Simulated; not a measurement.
# How an unstable AlSe2 structure lowers its energy

Method: DFT PBE, scalar-relativistic, plane waves, PAW. Settings: cutoff 420 eV, Γ-centred meshes no coarser than 0.19 Å⁻¹ for metals and 0.3 Å⁻¹ for insulators (2π included), Gaussian smearing.

The start was the Cu2Sb type (P4/nmm, No. 129), relaxed within its symmetry. A cell of 6 atoms (1 times the primitive one) was then disturbed at random, relaxed without symmetry and relaxed once more on a fine mesh. For metals, differences of a few meV/atom aren't resolved.

Before:

Space group P4/nmm:1 (No. 129). a = 4.657 Å, b = 4.657 Å, c = 6.673 Å, α = 90.00°, β = 90.00°, γ = 90.00°
| atom | site | symmetry | x | y | z |
| --- | --- | --- | --- | --- | --- |
| Al | 2c | 4mm | 0.0000 | 0.5000 | 0.8468 |
| Se | 2a | -4m2 | 0.0000 | 0.0000 | 0.0000 |
| Se | 2c | 4mm | 0.0000 | 0.5000 | 0.4917 |

After:

```cif
data_structure
_symmetry_space_group_name_H-M 'Pmmn:1'
_symmetry_Int_Tables_number 59
_cell_length_a 3.9499
_cell_length_b 5.1606
_cell_length_c 6.8949
_cell_angle_alpha 90.000
_cell_angle_beta 90.000
_cell_angle_gamma 90.000
_cell_volume 140.54
loop_
_atom_site_label
_atom_site_type_symbol
_atom_site_symmetry_multiplicity
_atom_site_Wyckoff_symbol
_atom_site_fract_x
_atom_site_fract_y
_atom_site_fract_z
_atom_site_occupancy
Al1 Al 2 a 0.00000 0.00000 0.85018 1
Se1 Se 2 b 0.00000 0.50000 0.93154 1
Se2 Se 2 a 0.00000 0.00000 0.50613 1
```

Problem. Is this a distortion of the same structure or a reconstruction, and what lowers the energy?

Solution. A distortion: the Al–Se network is kept, and P4/nmm (No. 129) becomes Pmmn (No. 59). Every pair keeps its number of contacts, so the gain comes from tilts, shifts or shear.

Problem. What does it gain?

Solution. 36 meV/atom, with the volume going from 24.12 to 23.42 Å³/atom. Against the elements the energy goes from -0.44 to -0.48 eV/atom.

Cost: 4 runs of about 6.4 core-minutes in all, on Intel Xeon 6975P-C (Granite Rapids) (shared hosts).